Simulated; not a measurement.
Computed with an electronic-structure code, DFT PBE, scalar-relativistic, plane waves, PAW. Several structures of Hg2TeF2 were relaxed, and the powder pattern of one of them was computed from 10° to 70° in 2θ (λ = 1.5406 Å; lines under 1 % are left out).

Cu Kα1 powder pattern (kinematic, no thermal factors).
2θ (°) (relative intensity): 21.00 (7), 24.43 (72), 26.89 (100), 27.03 (75), 31.55 (1), 32.75 (19), 34.16 (69), 34.36 (3), 36.65 (70), 38.49 (86), 39.19 (32), 42.74 (1), 42.87 (19), 44.00 (49), 44.66 (18), 48.17 (34), 50.04 (12), 50.07 (5), 50.98 (3), 51.89 (4), 52.19 (9), 52.90 (25), 55.42 (18), 55.72 (10), 57.71 (15), 57.74 (8), 58.57 (3), 59.68 (8), 60.50 (8), 61.44 (12), 62.72 (16), 62.93 (12), 65.29 (2), 65.89 (5), 66.13 (1), 66.27 (10), 66.73 (19), 67.40 (16), 67.87 (7), 68.65 (5), 69.22 (8), 69.96 (12)

Question: Which structure gives it?
1.

Space group P4_2/mnm (No. 136). a = 5.235 Å, b = 5.235 Å, c = 9.920 Å, α = 90.00°, β = 90.00°, γ = 90.00°
```json
{"atom": "Hg", "site": "4e", "symmetry": "2.mm", "x": "0.0000", "y": "0.0000", "z": "0.2102"}
{"atom": "Te", "site": "2b", "symmetry": "m.mm", "x": "0.0000", "y": "0.0000", "z": "0.5000"}
{"atom": "F", "site": "4g", "symmetry": "m.2m", "x": "0.7897", "y": "0.2103", "z": "0.0000"}
```

2.

Space group Pbam (No. 55). a = 7.160 Å, b = 8.456 Å, c = 3.313 Å, α = 90.00°, β = 90.00°, γ = 90.00°
```json
{"atom": "Hg", "site": "4g", "symmetry": "..m", "x": "0.1526", "y": "0.6683", "z": "0.0000"}
{"atom": "Te", "site": "2a", "symmetry": "..2/m", "x": "0.5000", "y": "0.5000", "z": "0.0000"}
{"atom": "F", "site": "4h", "symmetry": "..m", "x": "0.4085", "y": "0.8541", "z": "0.5000"}
```

3.

Space group I4/mmm (No. 139). a = 4.401 Å, b = 4.401 Å, c = 14.357 Å, α = 90.00°, β = 90.00°, γ = 90.00°
| atom | site | symmetry | x | y | z |
| --- | --- | --- | --- | --- | --- |
| Hg | 4e | 4mm | 0.0000 | 0.0000 | 0.2352 |
| Te | 2a | 4/mmm | 0.0000 | 0.0000 | 0.0000 |
| F | 4c | mmm. | 0.0000 | 0.5000 | 0.0000 |

Answer: 2. Its strongest line, at 2θ = 26.89°, has d = λ/(2 sin θ) = 3.313 Å and is the (0 0 1) reflection of the conventional Pbam cell with a = 7.160 Å, b = 8.456 Å, c = 3.313 Å. The others have their strongest lines at 24.0° (1); 28.7° (3).

The cells needn't be stable.
